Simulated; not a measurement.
## Ti started on a Si site and an O vacancy, 3.55 Å apart on the ideal sites in α-quartz SiO2, 71 atoms, charge 0

All numbers come from an electronic-structure code (PAW, plane waves, no spin–orbit coupling) at the single k point (¼, ¼, ¼) without its symmetry partners. The atoms were relaxed with PBEsol in a fixed cell; other functionals are single points on those atoms unless said otherwise. The valence top and gap of the host come from its small cell on a dense mesh, with the band extrema sought between the mesh points, lined up by the mean potential, PBEsol gap 5.72 eV, r²SCAN gap 6.49 eV.

Relaxed structure:

```
Si Ti O
1.0
     9.90164    0.00000    0.00000
    -4.95082    8.57507    0.00000
     0.00000    0.00000   10.88588
Si Ti O
23 1 47
Direct
  0.27851 0.03209 0.18269
  0.23589 0.99673 0.67261
  0.23141 0.49952 0.16629
  0.23468 0.50711 0.67521
  0.72093 0.99236 0.16317
  0.73239 0.99737 0.66564
  0.75060 0.50670 0.15995
  0.73360 0.49606 0.66343
  0.98541 0.23381 0.32446
  0.00108 0.22788 0.83357
  0.01507 0.74909 0.33713
  0.99835 0.72868 0.83460
  0.49630 0.21538 0.31083
  0.50053 0.23702 0.83305
  0.49160 0.72849 0.33537
  0.49746 0.73952 0.83683
  0.26837 0.26791 0.00220
  0.27182 0.77586 0.00813
  0.26202 0.76325 0.50855
  0.76678 0.26366 0.99735
  0.74911 0.25282 0.49253
  0.75889 0.76002 0.99707
  0.76143 0.76241 0.49829
  0.26617 0.27067 0.49830
  0.22545 0.14633 0.11558
  0.20323 0.13080 0.62096
  0.21299 0.64192 0.11308
  0.20326 0.64252 0.62350
  0.69499 0.12738 0.10183
  0.70429 0.13090 0.60561
  0.70003 0.62484 0.10065
  0.70911 0.63370 0.60702
  0.36825 0.06975 0.77925
  0.35793 0.56381 0.27801
  0.35767 0.57475 0.78752
  0.85210 0.06939 0.26907
  0.86599 0.06823 0.77159
  0.89336 0.60287 0.25450
  0.86978 0.56615 0.76900
  0.42674 0.27703 0.41984
  0.42976 0.29859 0.93940
  0.42013 0.78694 0.44405
  0.43275 0.80517 0.94481
  0.91432 0.29519 0.43051
  0.92674 0.28428 0.94075
  0.92333 0.79459 0.43696
  0.91993 0.78749 0.93695
  0.11519 0.20229 0.38586
  0.13207 0.19830 0.89793
  0.12441 0.69458 0.40665
  0.13569 0.71442 0.90403
  0.61621 0.17478 0.38494
  0.63828 0.21316 0.88920
  0.62792 0.70239 0.39247
  0.62944 0.70508 0.88984
  0.06341 0.36519 0.21743
  0.07498 0.36031 0.72677
  0.12565 0.90501 0.25849
  0.07393 0.85815 0.72706
  0.59737 0.36668 0.22337
  0.56974 0.36662 0.72440
  0.56017 0.85864 0.22581
  0.56911 0.86592 0.72603
  0.29154 0.43052 0.05718
  0.30647 0.45479 0.56304
  0.31228 0.93965 0.07304
  0.29567 0.93129 0.55993
  0.80894 0.43124 0.05476
  0.77336 0.41506 0.54978
  0.78389 0.91952 0.05933
  0.78813 0.92376 0.55754
```

Chemical potentials μ are those of reference phases of the elements at zero temperature by the same functional (the usual solids, diamond for C, grey Sn, and the molecules H2, N2, O2, F2, Cl2, Br2 and S8).

```tsv
functional	E(defect) − E(host) − Σ nμ + q·E_VBM (eV)	monopole (eV)	alignment (eV)	formation energy at E_F = VBM (eV)	moment (μB)	wall time, shared host
PBEsol	5.15	0.00	0.00	5.15	0 (no spin)	15 s on NVIDIA H100 (relaxation)
```

(1) Estimate the formation energy and moment that r²SCAN gives on these atoms.

r²SCAN one-electron levels near the gap (the ten most localised at most), from the host's valence top:

```csv
level (eV),spin,filling,atoms sharing it,element of the atom with most weight
-0.30,both,2.00,29.2,spread
-0.12,both,2.00,26.4,spread
-0.06,both,2.00,29.7,spread
-0.01,both,2.00,23.9,spread
0.57,both,2.00,8.4,Si
5.31,both,0.00,1.8,Ti
5.39,both,0.00,1.8,Ti
6.24,both,0.00,2.1,Ti
6.46,both,0.00,2.2,Ti
6.69,both,0.00,2.2,Ti
```

All elements are taken at their own reference at once; growth conditions shift these energies, within the limits that competing phases set.

The runs had no spin; a d shell or close levels can favour a state with a moment.

One k point and a cell of this size can leave errors of several tenths of an eV in such numbers.

Answers

(1) 5.48 eV at E_F = VBM, moment 0 (no spin).

The neutral pair is best read as tetravalent Ti beside an oxygen vacancy that keeps its own two electrons. In the relaxed structure, the two Si atoms facing the vacancy have moved together to bonding distance, while Ti retains four oxygen neighbours. The filled level at 0.57 eV, low in the gap, fits the resulting Si–Si σ bond, with its spread over several atoms suggesting mixing with oxygen 2p states. The empty Ti 3d levels begin at 5.31 eV, high in the gap, so moving the vacancy's electrons to Ti would mean giving up a deep bonding orbital for a much higher d orbital. The close lower pair of Ti levels suggests the e set of a roughly tetrahedral site.

Ti and Si bind oxygen about equally strongly in their dioxides, so the formation energy of 5.48 eV probably reflects mainly the cost of removing oxygen. Whether Ti attracts the vacancy remains open without the energies of the two defects apart.
